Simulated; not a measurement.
# The 3-layer 2H-WS2 (2H stacking) under a gate, part 3 of 4

How does the 3-layer 2H-WS2 (2H stacking) take up charge from its gate?

Plane-wave DFT, PBE-D3(BJ), built-in PAW (the session's first sound run).

So far. Step 7 (Gated layer, added electrons 10×10¹³ per cm²): Against the uncharged case this takes +7.80 V.

**8. Gated layer, added electrons -1×10¹³ per cm²**

Contents of input.yaml:

```yaml
crystal:
  lattice:
    - [3.1559230428, 0.0, 0.0]
    - [-1.5779615214, 2.7331095275, 0.0]
    - [0.0, 0.0, 61.7123057853]
  atoms:
    - { symbol: S, position: [0.3333333333, 0.6666666667, 0.3759379868] }
    - { symbol: W, position: [0.0, 0.0, 0.401488514] }
    - { symbol: S, position: [0.3333333333, 0.6666666667, 0.4270083684] }
    - { symbol: S, position: [0.0, 0.0, 0.4744900104] }
    - { symbol: W, position: [0.3333333333, 0.6666666667, 0.5] }
    - { symbol: S, position: [0.0, 0.0, 0.5255099896] }
    - { symbol: S, position: [0.3333333333, 0.6666666667, 0.5729916316] }
    - { symbol: W, position: [0.0, 0.0, 0.598511486] }
    - { symbol: S, position: [0.3333333333, 0.6666666667, 0.6240620132] }
  periodic: [true, true, false]
  symmetry: { detect: true }
total_charge: 0.008625
kpoints:
  mp_grid: { grid: [54, 54, 1] }
  band_path:
    path: [[0, 0, 0], [0.5, 0, 0], [0.33333333, 0.33333333, 0], [0, 0, 0]]
    npoints: 16
hamiltonian:
  xc: pbe
  dispersion: d3bj
scf:
  occupations: { method: fermi_dirac, width: 0.02585 }
  convergence: { dr2_threshold: 1.0e-10 }
output:
  forces: true
  eigenvalues: true
  write_potential: true
  write_density: true
  volumetric_format: npy
external_charges:
  - { charge: 0, barrier: 10, axis: 3, height: 42.012, sigma: 0.25 }
  - { charge: -0.008625, axis: 3, height: 43.512, sigma: 0.5 }
```

On the command line:

```
$ dft run input.yaml --threads 4 --pin off --max-ram 16384MiB --backend cpu --events-out ev --progress --plain --runs-dir out
```

Numbers of over 12 decimals in the logs are rounded to 6 here.

Output:

```text
[...]
Crystal: 9 atoms, lattice volume = 532.298 Å³
Basis set: ecut = 420 eV, 10287 PW (Γ), exchange–correlation on 48×48×864 points (8 copies of the dense FFT grid, shifted against one another)
Bands: 48, of which v1, the nominal top of the filled ones, is band 39 counted from 1 (38 counted from 0)
Symmetry: 6 space group operations
k-points: 271 of 2916 (time reversal used)
[...]
--- Band table (eV; the first three rows and the last of 271) ---
  k-point 0: bands = [... 35 lower, -7.3989, -6.4688, -5.8620, -5.5102, -3.1859, -3.1859, -3.1706, -3.1706, ... 5 higher]
  k-point 1: bands = [... 35 lower, -7.3531, -6.4686, -5.8668, -5.5202, -3.1903, -3.1779, -3.1762, -3.1594, ... 5 higher]
  k-point 2: bands = [... 35 lower, -7.2728, -6.4683, -5.8816, -5.5505, -3.2034, -3.1912, -3.1626, -3.1320, ... 5 higher]
  k-point 270: bands = [... 35 lower, -8.3562, -6.1882, -6.0795, -5.9554, -4.1799, -4.1687, -4.0393, -3.2951, ... 5 higher]
[key lines of the parts left out:]
SCF converged after 19 iterations
Free energy (F): -36577.612203 eV
Fermi energy:    -5.537487 eV
```

It took 7.9 min on 4 threads of Arm Neoverse V1, shared host; peak memory 4.1 GiB.

Against the uncharged case this takes -1.39 V.

**9. Gated layer, added electrons -3×10¹³ per cm²**

Edit input.yaml of step 8 so:

```diff
@@ -17,3 +17,3 @@
   symmetry: { detect: true }
-total_charge: 0.008625
+total_charge: 0.025876
 kpoints:
@@ -37,2 +37,2 @@
   - { charge: 0, barrier: 10, axis: 3, height: 42.012, sigma: 0.25 }
-  - { charge: -0.008625, axis: 3, height: 43.512, sigma: 0.5 }
+  - { charge: -0.025876, axis: 3, height: 43.512, sigma: 0.5 }
```

Output:

```text
[...]
Crystal: 9 atoms, lattice volume = 532.298 Å³
Basis set: ecut = 420 eV, 10287 PW (Γ), exchange–correlation on 48×48×864 points (8 copies of the dense FFT grid, shifted against one another)
Bands: 48, of which v1, the nominal top of the filled ones, is band 39 counted from 1 (38 counted from 0)
Symmetry: 6 space group operations
k-points: 271 of 2916 (time reversal used)
[...]
--- Band table (eV; the first three rows and the last of 271) ---
  k-point 0: bands = [... 35 lower, -8.1352, -7.2252, -6.6108, -6.2589, -3.9997, -3.9997, -3.9750, -3.9750, ... 5 higher]
  k-point 1: bands = [... 35 lower, -8.0750, -7.2248, -6.6159, -6.2686, -4.0044, -3.9911, -3.9807, -3.9641, ... 5 higher]
  k-point 2: bands = [... 35 lower, -7.9926, -7.2241, -6.6319, -6.2978, -4.0183, -3.9957, -3.9735, -3.9371, ... 5 higher]
  k-point 270: bands = [... 35 lower, -9.0149, -6.9941, -6.8779, -6.6185, -4.9963, -4.9734, -4.6918, -4.0792, ... 5 higher]
[key lines of the parts left out:]
SCF converged after 18 iterations
Free energy (F): -36577.496839 eV
Fermi energy:    -6.359261 eV
```

The job ended after 7.7 min (4 threads; peak memory 4.1 GiB).

Against the uncharged case this takes -3.03 V.

**10. Gated layer, added electrons -6×10¹³ per cm²**

Edit input.yaml of step 9 so:

```diff
@@ -17,3 +17,3 @@
   symmetry: { detect: true }
-total_charge: 0.025876
+total_charge: 0.051753
 kpoints:
@@ -32,2 +32,3 @@
   eigenvalues: true
+  dos: { projected: true, e_range: [-3, 3], de: 0.01 }
   write_potential: true
@@ -35,4 +36,5 @@
   volumetric_format: npy
+  elf: true
 external_charges:
   - { charge: 0, barrier: 10, axis: 3, height: 42.012, sigma: 0.25 }
-  - { charge: -0.025876, axis: 3, height: 43.512, sigma: 0.5 }
+  - { charge: -0.051753, axis: 3, height: 43.512, sigma: 0.5 }
```

Output:

```text
[...]
Crystal: 9 atoms, lattice volume = 532.298 Å³
Basis set: ecut = 420 eV, 10287 PW (Γ), exchange–correlation on 48×48×864 points (8 copies of the dense FFT grid, shifted against one another)
Bands: 48, of which v1, the nominal top of the filled ones, is band 39 counted from 1 (38 counted from 0)
Symmetry: 6 space group operations
k-points: 271 of 2916 (time reversal used)
[...]
--- Band table (eV; the first three rows and the last of 271) ---
  k-point 0: bands = [... 35 lower, -9.2317, -8.3475, -7.7348, -7.3652, -5.1643, -5.1643, -5.1424, -5.1424, ... 5 higher]
  k-point 1: bands = [... 35 lower, -9.1521, -8.3469, -7.7404, -7.3744, -5.1689, -5.1560, -5.1481, -5.1311, ... 5 higher]
  k-point 2: bands = [... 35 lower, -9.0705, -8.3455, -7.7578, -7.4022, -5.1824, -5.1636, -5.1389, -5.1012, ... 5 higher]
  k-point 270: bands = [... 35 lower, -10.0468, -8.1590, -8.0412, -7.6679, -6.1599, -6.1433, -5.7449, -5.2322, ... 5 higher]
[key lines of the parts left out:]
SCF converged after 19 iterations
Free energy (F): -36577.275482 eV
Fermi energy:    -7.553392 eV
```

Run time: 8.8 min. Hardware: 4 threads; peak memory 4.1 GiB.

The density of states has structure finer than the step of the table below, so its rows give means over 0.2 eV, whole bins alone (the curve runs from -3 to 1.99 eV). Peaks (eV: height): -2.82: 14.6, -2.68: 11.8, -2.29: 11.4, -2.02: 9.38, -1.41: 10.3, -1.00: 8.12, -0.79: 7.63.

Density of states against energy, zero at the Fermi level; means over each step:

```csv
energy (eV),density of states (states/eV a cell)
-2.8,9.68
-2.6,9.63
-2.4,7.95
-2.2,9.04
-2.0,7.50
-1.8,5.20
-1.6,4.89
-1.4,8.49
-1.2,5.64
-1.0,6.00
-0.8,4.51
-0.6,2.37
-0.4,1.33
-0.2,0.901
0.0,0.283
0.2,0.110
0.4,0
0.6,0
0.8,0
1.0,0
1.2,0.498
1.4,1.74
1.6,3.33
1.8,4.51
```

Against the uncharged case this takes -5.39 V.

**11. Gated layer, added electrons -10×10¹³ per cm²**

Edit input.yaml of step 10 so:

```diff
@@ -17,3 +17,3 @@
   symmetry: { detect: true }
-total_charge: 0.051753
+total_charge: 0.086255
 kpoints:
@@ -39,2 +39,2 @@
   - { charge: 0, barrier: 10, axis: 3, height: 42.012, sigma: 0.25 }
-  - { charge: -0.051753, axis: 3, height: 43.512, sigma: 0.5 }
+  - { charge: -0.086255, axis: 3, height: 43.512, sigma: 0.5 }
```

Output:

```text
[...]
Crystal: 9 atoms, lattice volume = 532.298 Å³
Basis set: ecut = 420 eV, 10287 PW (Γ), exchange–correlation on 48×48×864 points (8 copies of the dense FFT grid, shifted against one another)
Bands: 48, of which v1, the nominal top of the filled ones, is band 39 counted from 1 (38 counted from 0)
Symmetry: 6 space group operations
k-points: 271 of 2916 (time reversal used)
[...]
--- Band table (eV; the first three rows and the last of 271) ---
  k-point 0: bands = [... 35 lower, -10.6914, -9.8324, -9.2288, -8.8416, -6.6816, -6.6816, -6.6639, -6.6639, ... 5 higher]
  k-point 1: bands = [... 35 lower, -10.6093, -9.8314, -9.2348, -8.8505, -6.6860, -6.6737, -6.6698, -6.6522, ... 5 higher]
  k-point 2: bands = [... 35 lower, -10.5286, -9.8292, -9.2532, -8.8772, -6.6988, -6.6858, -6.6575, -6.6197, ... 5 higher]
  k-point 270: bands = [... 35 lower, -11.4664, -9.6781, -9.5600, -9.1237, -7.6750, -7.6678, -7.2094, -6.7458, ... 5 higher]
[key lines of the parts left out:]
SCF converged after 20 iterations
Free energy (F): -36576.892711 eV
Fermi energy:    -9.118564 eV
```

The job ended after 8.4 min (4 threads; peak memory 4.1 GiB).

The density of states has structure finer than the step of the table below, so its rows give means over 0.2 eV, whole bins alone (the curve runs from -3 to 1.99 eV). Peaks (eV: height): -2.77: 12.8, -2.61: 11.4, -2.16: 12.4, -1.93: 10.1, -1.68: 7.81, -1.38: 10.4, -0.71: 8.63.

The density of states by energy, zero at the Fermi level; means over each step:

energy (eV), density of states (states/eV a cell) and a bar:
```
     -2.8        8.3 ########################
     -2.6       10.2 ##############################
     -2.4        7.3 ######################
     -2.2        9.0 ##########################
     -2.0        8.5 #########################
     -1.8        5.0 ###############
     -1.6        5.5 ################
     -1.4        7.7 #######################
     -1.2        6.8 ####################
     -1.0        5.0 ###############
     -0.8        5.7 #################
     -0.6        2.9 ########
     -0.4        1.7 #####
     -0.2        1.2 ###
      0.0        0.5 #
      0.2        0.2 #
      0.4        0.0 
      0.6        0.0 
      0.8        0.0 
      1.0        0.0 
      1.2        0.1 
      1.4        1.5 ####
      1.6        2.7 ########
      1.8        4.4 #############
```

Against the uncharged case this takes -8.47 V.

**12. The series together**

This step: plane-wave DFT, PBE-D3(BJ), built-in PAW; charging by gates.

The potential behind each gate is read from every run and counted from the uncharged case.

Voltage on the gate against the layer's Fermi level, from the uncharged case. Gate voltage against added electrons:

```csv
added electrons (10¹³ per cm²),gate voltage (V)
-10.00,-8.47
-6.00,-5.39
-3.00,-3.03
-1.00,-1.39
0.00,0
1.00,1.36
3.00,2.89
6.00,5.05
10.00,7.80
```

Charge step over voltage step between neighbouring densities. Total capacitance against added electrons:

```csv
added electrons (10¹³ per cm²),total capacitance (µF/cm²)
-8.00,2.08
-4.50,2.04
-2.00,1.96
-0.50,1.15
0.50,1.18
2.00,2.09
4.50,2.22
8.00,2.33
```

Work function of the face away from the gate. Table of work function of the far face by added electrons:

```csv
added electrons (1e13 /cm²),work function of the far face (eV)
-10.00,5.20
-6.00,5.15
-3.00,5.12
-1.00,5.11
0.00,4.59
1.00,4.09
3.00,4.14
6.00,4.19
10.00,4.24
```

By hand: 10¹³ electrons per cm² are 0.001 e/Å², which by Gauss's law end a field of 0.181 V/Å. At 10×10¹³ holes per cm² the field towards a gate is 1.810 V/Å, which over the 5 Å from the outer atoms would drop 9.05 V; the run needs 8.47 V.

**13. The same run with other settings**

This step: plane-wave DFT, PBE-D3(BJ), built-in PAW, but for the change named below.

A run with a changed input: it repeats the earlier run at 1 × 10¹³ added electrons per cm² with hamiltonian.dispersion from d3bj to d3bjatm and scf.mixing.preconditioner to none.

Edit input.yaml of step 11 so:

```diff
@@ -17,3 +17,3 @@
   symmetry: { detect: true }
-total_charge: 0.086255
+total_charge: -0.008625
 kpoints:
@@ -25,3 +25,3 @@
   xc: pbe
-  dispersion: d3bj
+  dispersion: d3bjatm
 scf:
@@ -29,2 +29,3 @@
   convergence: { dr2_threshold: 1.0e-10 }
+  mixing: { preconditioner: none }
 output:
@@ -32,3 +33,2 @@
   eigenvalues: true
-  dos: { projected: true, e_range: [-3, 3], de: 0.01 }
   write_potential: true
@@ -36,5 +36,4 @@
   volumetric_format: npy
-  elf: true
 external_charges:
   - { charge: 0, barrier: 10, axis: 3, height: 42.012, sigma: 0.25 }
-  - { charge: -0.086255, axis: 3, height: 43.512, sigma: 0.5 }
+  - { charge: 0.008625, axis: 3, height: 43.512, sigma: 0.5 }
```

Output:

```text
[...]
Crystal: 9 atoms, lattice volume = 532.298 Å³
Basis set: ecut = 420 eV, 10287 PW (Γ), exchange–correlation on 48×48×864 points (8 copies of the dense FFT grid, shifted against one another)
Bands: 49, of which v1, the nominal top of the filled ones, is band 39 counted from 1 (38 counted from 0)
Symmetry: 6 space group operations
k-points: 271 of 2916 (time reversal used)
[...]
SCF iter   1: F=—  HF=-36578.661632 eV  |F-HF|=—  |Δ(HF+E_count)|=         —  Δρ=2.57e-2  dr2=3.83e0  ethr=3.10e-3  ⟨swp⟩=15.6  Hψ=100473  notcnv=0
[...]
SCF iter  22: F=-36577.511025 eV  HF=-36577.511025 eV  |F-HF|=5.82e-11  |Δ(HF+E_count)|=  3.64e-10  Δρ=8.10e-8  dr2=6.25e-11  ethr=1.00e-12  ⟨swp⟩=25.4  Hψ=124417  notcnv=0
SCF 1 converged in 22 iterations: F = -36577.511025 eV  dr2 = 6.25e-11
[...]
SCF converged after 22 iterations
Free energy (F): -36577.511025 eV
[...]
Internal energy: -36577.510278 eV  (E = F + TS)
E sigma→0 (E₀):  -36577.510651 eV
Entropy (-TS):   -0.000747 eV (-0.083 meV/atom)
Fermi energy:    -3.653796 eV
[...]
--- Forces (eV/Å), atoms and charges each counted from 1 ---
  atom   1  S      0.00000000    -0.00000000    -0.00616463
  atom   2  W      0.00000000     0.00000000    -0.01065516
  atom   3  S      0.00000000    -0.00000000    -0.00876696
  atom   4  S     -0.00000000     0.00000000    -0.00553211
  atom   5  W      0.00000000    -0.00000000     0.00433241
  atom   6  S     -0.00000000     0.00000000     0.00181931
  atom   7  S     -0.00000000    -0.00000000    -0.00012000
  atom   8  W     -0.00000000     0.00000000     0.01943182
  atom   9  S     -0.00000000     0.00000000     0.00181226
  external charge   1     0.00000000     0.00000000     0.00462284
  external charge   2     0.00000000     0.00000000    -0.00078008
  max |Σ_I F_I| component, the external charges' with the atoms': 3.04e-7 eV/Å
--- Band table (eV; the first three rows and the last of 271) ---
  k-point 0: bands = [... 35 lower, -6.6579, -5.7242, -5.1248, -4.7360, -2.4468, -2.4468, -2.3759, -2.3759, ... 6 higher]
  k-point 1: bands = [... 35 lower, -6.6114, -5.7240, -5.1294, -4.7461, -2.4524, -2.4362, -2.3821, -2.3714, ... 6 higher]
  k-point 2: bands = [... 35 lower, -6.5306, -5.7238, -5.1438, -4.7764, -2.4687, -2.4084, -2.4009, -2.3715, ... 6 higher]
  k-point 270: bands = [... 35 lower, -7.6274, -5.4264, -5.3215, -5.2114, -3.4470, -3.3574, -3.3155, -2.5285, ... 6 higher]
```

Elapsed: 9 min, on 4 threads; peak memory 4.2 GiB; 36 min of CPU time.

This step gave:

* energy at zero smearing: -36577.5107 eV
* potential beyond the upper barrier and gate, less the barrier, from the Fermi level: 3.213 eV

The electronic bands at the labelled points (eV, zero at the Fermi level):

```csv
point,band 36,band 37,band 38,band 39,band 40,band 41,band 42,band 43
Γ,-3.00,-2.07,-1.47,-1.08,1.21,1.21,1.28,1.28
halfway,-3.04,-2.65,-2.55,-2.48,0.40,0.68,0.81,0.92
M,-2.77,-2.73,-2.62,-2.53,1.24,1.33,1.37,1.59
halfway,-3.68,-2.22,-2.10,-1.98,0.90,0.99,1.05,1.69
K,-3.97,-1.77,-1.67,-1.56,0.21,0.30,0.34,1.13
halfway,-2.93,-2.61,-2.53,-2.48,0.04,0.33,0.68,1.06
Γ,-3.00,-2.07,-1.47,-1.08,1.21,1.21,1.28,1.28
```

```csv
quantity,this run,earlier run,difference
"potential beyond the upper barrier and gate, less the barrier, from the Fermi level (eV)",3.213,3.213,0
```

Nothing in the table moves by 0.01 in its unit. The run took 22 SCF cycles against 18.

On this path the gap is indirect, 1.12 eV, with the valence top at Γ and the conduction bottom between K and Γ. The least direct gap is 1.76 eV.

(Continued in part 4 of 4.)

[Logs are printed without paths, hosts, clocks, repeated set-up lines and the standing remarks that a program may print on its own settings, such as how far it seeks lower states.]

[Hosts, paths, dates, database ids (printed as entryN), source tags and the programs' standing remarks are cut or masked in the printed files.]

[Maps of the electrostatic potential energy from the program leave out the sawtooth potential of an applied field or a dipole correction, so their vacuum need not be flat; planar profiles and work functions include it.]

[The density of states shown here was stored with 400 of the rows of the run's finer table, so its peaks can read low, often by over a quarter, or be missed, and its means over a window can be off by a tenth or more.]
